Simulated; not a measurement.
Put La2TaF2 in I4/mmm (No. 139): La on 4e; Ta on 2a; F on 4d. The guess for La2TaF2 was proposed by analogy with related compounds.

Method: DFT PBE, scalar-relativistic, plane waves, PAW. Cutoff 420 eV, Γ-centred mesh, Gaussian smearing, no spin polarisation.

The zero of energy is the elements' standard structures at the same level (F₂ as a molecule); no fitted shifts are applied.

Problem. Give the relaxed lattice parameters and positions.

Solution.

Space group I4/mmm (No. 139). a = 3.685 Å, b = 3.685 Å, c = 15.815 Å, α = 90.00°, β = 90.00°, γ = 90.00°
```json
{"atom": "La", "site": "4e", "symmetry": "4mm", "x": "0.5000", "y": "0.5000", "z": "0.1391"}
{"atom": "Ta", "site": "2a", "symmetry": "4/mmm", "x": "0.0000", "y": "0.0000", "z": "0.0000"}
{"atom": "F", "site": "4d", "symmetry": "-4m2", "x": "0.5000", "y": "0.0000", "z": "0.2500"}
```

Around La lie 4 F at 2.54 Å and 4 Ta at 3.41 Å; Ta is surrounded by 8 La at 3.41 Å and 4 Ta at 3.69 Å; F is surrounded by 4 La at 2.54 Å and 4 F at 2.61 Å. Another local minimum with the same sites may exist.

Problem. And its energy and gap?

Solution. The formation energy is −1.69 eV/atom and the gap on the 12×12×12 mesh of the 5-atom cell is 0 eV (a metal).

The last run used Gaussian smearing of 0.10 eV. Spin–orbit coupling, which can matter for Ta, is left out. An odd number of electrons in the primitive cell allows no gap without spin; a larger cell or a magnetic state could open one. A structure relaxed within its symmetry needn't be a true minimum. Another cell of the same search, in P4/nmm, lies 237 meV/atom lower, so this cell isn't the stable form at this level.

Wall times, where recorded: PBE single point (2 runs, 5 atoms), 41 s each; PBE cell relaxation (3 runs, 5 to 10 atoms), 1.8 to 7.3 min each. They ran on one thread of Arm Neoverse V1. Launch command: `dft run input.yaml --threads 1 --pin off --max-ram 2560MiB --backend cpu --events-out ev --progress --plain --runs-dir out`. The times give a sense of scale, and aren't a controlled comparison. The hosts were shared with other jobs. The program was a development build.
